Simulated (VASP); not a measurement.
# CdS, surface energy: which settings are enough?

CdS, slab, 12 atoms in the cell. SCAN; PAW potentials Cd, S (PBE set). VASP 6.6.1.

Wanted: surface energy, atoms not relaxed within 0.02 J/m²; face levels within 0.04 eV.

Crystal: CdS, P6_3mc; k-point spacing in the plane (1/Å): 0.35; Face: (1 0 0); Atomic planes: 6.

Face levels: vacuum level at each face, counted from the middle of the gap.

## Vacuum (Å)

| Vacuum (Å) | Surface energy, atoms not relaxed (J/m²) | Face levels, largest deviation (eV) |
|---|---|---|
| 5 | 0.662 | 0.040 |
| 7 | 0.688 | 0.007 |
| 9 | 0.690 | 0.008 |
| 12 (reference) | 0.691 | 0.000 |
| 15 | no result | no result |
| 20 | ran out of time | ran out of time |

## Question

The rows run from the loosest to the tightest. For each series: choose the loosest value from which every tighter one stays within half of the tolerance.

## Answer

- vacuum (Å): 7

## All choices together

| Input | Surface energy, atoms not relaxed (J/m²) | Face levels, largest deviation (eV) |
|---|---|---|
| chosen settings | 0.688 | 0.007 |
| reference settings throughout | 0.691 | 0.000 |

The chosen settings stay within the tolerance of the reference run, but the reference itself isn't shown to be converged in: k spacing (1/Å), Smearing SIGMA (eV), Cutoff ENCUT (eV), SCF threshold EDIFF (eV), atomic planes.

Values of the reference run: Face levels: 4.706, 4.706 eV.

## The input

INCAR.step1:
```
SYSTEM = CdS
  PREC = Accurate
  ENCUT = 360
  EDIFF = 1E-6
  ISMEAR = 0
  SIGMA = 0.05
  LREAL = .FALSE.
  LASPH = .TRUE.
  ALGO = Normal
  NELM = 120
  LWAVE = .FALSE.
  LCHARG = .FALSE.
  METAGGA = SCAN
  LMIXTAU = .TRUE.
  KPAR = 4
```

INCAR.step2, as INCAR.step1 but for:
```
+ LVHAR = .TRUE.
+ LVACPOTAV = .TRUE.
+ LDIPOL = .TRUE.
+ IDIPOL = 3
+ DIPOL = 0.5 0.5 0.5
```

KPOINTS.step1:
```
Automatic mesh
0
Gamma
  5 3 15
  0 0 0
```

KPOINTS.step2:
```
Automatic mesh
0
Gamma
  5 3 1
  0 0 0
```

POSCAR.step1:
```
CdS
1.0
    4.1453679199      0.0000000000      0.0000000000
    0.0000000000      6.7614115300      0.0000000000
    2.0726839599      0.0000000000      3.5899939266
Cd S
2 2
Direct
    0.6666666700      0.5000000000      0.6666666700
    0.3333333300      0.0000000000      0.3333333300
    0.6666666700      0.8758104459      0.6666666700
    0.3333333300      0.3758104459      0.3333333300
```

POSCAR.step2:
```
CdS
1.0
    4.1453679199      0.0000000000      0.0000000000
    0.0000000000      6.7614115300      0.0000000000
    0.0000000000      0.0000000000     15.3766525193
Cd S
6 6
Direct
    0.0000000050      0.5000000000      0.3054412955
    0.4999999950      0.0000000000      0.2276178118
    0.5000000050      0.5000000000      0.5389117418
    0.9999999950      0.0000000000      0.4610882582
    0.0000000050      0.5000000000      0.7723821882
    0.4999999950      0.0000000000      0.6945587045
    0.0000000050      0.8758104459      0.3054412955
    0.4999999950      0.3758104459      0.2276178118
    0.5000000050      0.8758104459      0.5389117418
    0.9999999950      0.3758104459      0.4610882582
    0.0000000050      0.8758104459      0.7723821882
    0.4999999950      0.3758104459      0.6945587045
```

Commands (each step's output is kept before the next begins):
```
cat potpaw_PBE.64/Cd/POTCAR potpaw_PBE.64/S/POTCAR > POTCAR
cp INCAR.step1 INCAR
cp KPOINTS.step1 KPOINTS
cp POSCAR.step1 POSCAR
mpirun -np 4 vasp_std > vasp.out
rm WAVECAR CHG
cp INCAR.step2 INCAR
cp KPOINTS.step2 KPOINTS
cp POSCAR.step2 POSCAR
mpirun -np 4 vasp_std > vasp.out
```

Limits: The face is cut as in the bulk; no reconstruction is tried; the program found no field-free region, so the vacuum level is rough; the atoms keep their starting positions, so the number serves for convergence, not as the relaxed result; band edges are those on the mesh, and even and odd meshes hold different points.

The chosen input took VASP 6.6.1 358 s on 4 cores (Intel Xeon 6975P-C (Granite Rapids)), a shared host.
